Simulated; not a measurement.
ScAlN2 as one 4-atom ordering (P3m1) on the wurtzite lattice, relaxed with r2SCAN, was run in a PAW code under altered settings. All numbers are computed, without spin polarisation but where a row says otherwise.

```
Al Sc N
1.0
     3.32230    0.00000    0.00000
    -1.66115    2.87719    0.00000
     0.00000    0.00000    5.16664
Al Sc N
1 1 2
Direct
  0.33333 0.66667 0.99899
  0.66667 0.33333 0.48570
  0.33333 0.66667 0.36206
  0.66667 0.33333 0.90325
```

The base run's other keys:
```yaml
kpoints:
  mp_grid: { grid: [6, 6, 2] }
hamiltonian:
  xc: hse06
scf:
  occupations: { method: fixed }
  n_extra_bands: 5
```

It takes 16 iterations with 965 plane waves at 420 eV and 14 k points, and leaves a mean stress of -0.52 GPa. The gap over this mesh is 4.480 eV. It ran on 4 threads of Arm Neoverse N1 (shared host).

Outcomes, with energy and stress as changes against the base:

| setting | outcome | ΔF (meV/atom) | Δ mean stress (GPa) | gap on the mesh (eV) | iterations | wall time |
| --- | --- | --- | --- | --- | --- | --- |
| PBE hybrid, exx coeff 0.05, omega 0.5 1/Å | converged | – | +2.8 | 3.337 | 11 | 16 s |
| PBE hybrid, exx coeff 0.75, omega 0.1 1/Å | converged | – | -5.9 | 8.199 | 24 | 22 s |
| basis.ecutwfc: 200 | converged, warned | +2163 | +3.9 | 4.035 | 22 | 8.7 s |

A dash marks a value that wasn't obtained or can't be compared. Stress is positive in compression. The base took 17 s. The base's mesh is coarse for a hybrid, so its own values aren't converged.

- PBE hybrid, exx coeff 0.05, omega 0.5 1/Å. That is 5 % exact exchange, screened with ω = 0.5 1/Å, against HSE06's 25 % screened at 0.208 1/Å. The mean stress moves by +2.8 GPa and the gap on the mesh by -1.143 eV (to 3.337). Totals of different functionals aren't comparable.
- PBE hybrid, exx coeff 0.75, omega 0.1 1/Å. That is 75 % exact exchange, screened with ω = 0.1 1/Å, against HSE06's 25 % screened at 0.208 1/Å. The mean stress moves by -5.9 GPa and the gap on the mesh by +3.718 eV (to 8.199). Totals of different functionals aren't comparable. The program warns that on this mesh the truncation of the exchange isn't bounded, so part of the change can be an error of the mesh.
- basis.ecutwfc: 200. 311 plane waves in place of 965. The free energy moves by +2163 meV an atom, the mean stress by +3.9 GPa and the gap on the mesh by -0.445 eV (to 4.035). The basis is too small: these are errors of the cutoff. Warned: cutoff below recommended.

The program warns that its thresholds are loose for a hybrid's stress.

The meshes of the hybrids are coarse, so their gaps aren't converged to the digits shown.
